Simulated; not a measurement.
Theory: DFT PBE, scalar-relativistic, plane waves, PAW. Settings: cutoff 420 eV, Γ-centred meshes spaced at most about 0.3 Å⁻¹, and about 0.25 Å⁻¹ or finer for metals (2π included), Gaussian smearing. No spin polarisation in the final relaxations.

These are static total energies at zero pressure.

Compare these two cells of MgHgBr3, each relaxed at this level.

A.

```yaml
crystal:
  lattice:
    - [7.66716, 0.00000, 0.00000]
    - [-3.83358, 6.63996, 0.00000]
    - [0.00000, 0.00000, 5.42301]
  atoms:
    - { symbol: Mg, position: [0.00000, 0.00000, 0.50000] }
    - { symbol: Hg, position: [0.00000, 0.00000, 0.00000] }
    - { symbol: Br, position: [0.33649, 0.00000, 0.00000] }
    - { symbol: Br, position: [0.00000, 0.33649, 0.00000] }
    - { symbol: Br, position: [0.66351, 0.66351, 0.00000] }
```

B.

```yaml
crystal:
  lattice:
    - [5.04548, 0.00000, 0.00000]
    - [0.00000, 5.04548, 0.00000]
    - [0.00000, 0.00000, 7.97842]
  atoms:
    - { symbol: Mg, position: [0.00000, 0.00000, 0.30418] }
    - { symbol: Hg, position: [0.50000, 0.50000, 0.67259] }
    - { symbol: Br, position: [0.00000, 0.50000, 0.39293] }
    - { symbol: Br, position: [0.50000, 0.50000, 0.00996] }
    - { symbol: Br, position: [0.50000, 0.00000, 0.39293] }
```

**Question.** Which would you expect to be lower, and how large is the difference?

**Answer.** B is lower, by 0.44 eV/atom. A has space group P-62m (No. 189), 55.2 Å³/atom and no gap on its mesh; B has space group P4mm (No. 99), 40.6 Å³/atom and no gap. Counting Br atoms around Hg and Mg (those within 1.25 times the shortest such distance or 1.15 times the sum of covalent radii; the shortest distance is added where it is long for a bond), A has Mg 6 from 3.7 Å, Hg 3 and B has Mg 4, Hg 1. In A, Mg is surrounded by 2 Hg at 2.71 Å; around Hg lie 3 Br at 2.58 Å and 2 Mg at 2.71 Å; Br is surrounded by 1 Hg at 2.58 Å. In B, around Mg lie 4 Br at 2.62 Å; Hg has 1 Br at 2.69 Å and 4 Br at 3.37 Å; Br on a site of symmetry 2mm is surrounded by 2 Mg at 2.62 Å and 2 Hg at 3.37 Å; 1 more site not described. Both come from invented guesses. A third cell relaxed alike, in Pm-3m, lies 143 meV/atom below the lower of the two.

Weakly bound directions are ill-defined at this level, which has no dispersion term (P-62m, P4mm), and this can change margins and order among such cells. Spin–orbit coupling, which can matter for Hg, is left out. In P-62m, P4mm an odd number of electrons in the primitive cell allows no gap without spin; a larger cell or a magnetic state could open one. A magnetic state wasn't ruled out in cells without spin, among them P4mm. Cells relaxed within their symmetry can be saddle points.

Timing: 3 of the runs behind this (PBE cell relaxation; inputs of 5 atoms) took 26 s to 1.7 min of wall time each, on one thread of Arm Neoverse V2. Launch command: `dft run input.yaml --threads 1 --pin off --max-ram 2560MiB --backend cpu --events-out ev --progress --plain --runs-dir out`. The hosts were shared, and the program was a development build.
